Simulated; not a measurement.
**In2SbAs: balancing the decomposition**

Method: DFT PBE, scalar-relativistic, plane waves, PAW. Settings: cutoff 420 eV, Γ-centred meshes spaced at most about 0.3 Å⁻¹, and about 0.25 Å⁻¹ or finer for metals (2π included), Gaussian smearing. No spin polarisation.

The zero of energy is the elements' standard structures at the same level; no fitted shifts are applied.

These are static total energies at zero pressure. These runs have no spin–orbit coupling, which can matter for Sb. The reference form of As is held partly by dispersion forces, which this level lacks.

A trial structure of In2SbAs (reached from: As/Sb ordered on a cell of InSb; relaxed: space group Pmm2 (No. 25), a = 3.004 Å, b = 6.031 Å, c = 6.229 Å) has a formation energy of 0.099 eV/atom. It holds Sb–Sb chains (shortest 3.00 Å). At its composition the lowest mixture among the elements and 9 reference phases computed alike (others may be missing) consists of these:

```
       phase  source  ΔE_f (eV/atom)
InAs (F-43m)     COD          -0.244
InSb (F-43m)     COD          -0.128
```

Question: Write the balanced decomposition and find its energy per atom, per formula unit and per mole of formula units.

Answer: Balancing In, Sb and As gives In2SbAs → InAs + InSb. The left side holds 4 atoms, and the products take 2/4 (InAs) and 2/4 (InSb) of them. The mixture therefore lies at 2/4 × (-0.244) + 2/4 × (-0.128) = -0.186 eV/atom. The reaction energy is -0.186 − (0.099) = -0.285 eV/atom. Times 4 atoms that is -1.140 eV per In2SbAs, and times 96.485 it is -110 kJ per mole of In2SbAs. Decomposition is downhill, so the trial structure is unstable against this mixture.
